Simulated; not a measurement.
Level of theory: DFT PBE, scalar-relativistic, plane waves, PAW. All cells share a 420 eV cutoff and Γ-centred k meshes spaced at most about 0.3 Å⁻¹ (about 0.25 or finer for metals, 2π included). Spin is collinear.

Temperature and zero-point effects are left out.

Task: Order these relaxed structures of Li2RuBr3 by energy, lowest first, with the energy over the lowest of them.
A. (parallel moments up to 1.4 μB) Space group R-3m (No. 166), trigonal, a = 7.586 Å, c = 9.824 Å. Li is surrounded by 3 Br at 2.45 Å and 1 Ru at 2.73 Å; Ru is surrounded by 2 Li at 2.73 Å and 6 Br at 2.73 Å; around Br lie 2 Li at 2.45 Å and 2 Ru at 2.73 Å.
B. (parallel moments up to 0.5 μB) Space group P-4m2 (No. 115), tetragonal, a = 4.630 Å, c = 7.197 Å. Li is surrounded by 3 Br at 2.75–2.88 Å, 2 Ru at 3.14 Å and 4 Br at 3.55 Å; Ru has 4 Br at 2.43 Å and 4 Li at 3.14 Å; Br on a site of symmetry 2mm is surrounded by 2 Ru at 2.43 Å, 1 Li at 2.88 Å and 4 Li at 3.55 Å; around Br on a site of symmetry -4m2 lie 4 Li at 2.75 Å.

Result: B (0 meV/atom), A (59 meV/atom). Counting Br atoms around Li and Ru (those within 1.25 times the shortest such distance or 1.15 times the sum of covalent radii): B has Li 3, Ru 4; A has Li 3, Ru 6. Both come from invented guesses. The lowest form computed isn't among them: it has space group P-3m1 (No. 164), 21.0 Å³/atom and lies 60 meV/atom below the best shown.

The magnetic state reached may not be the lowest. Cells relaxed within their symmetry can be saddle points. Some structure types and database cells were kept out of the candidates from the start, so a known form may be missing.
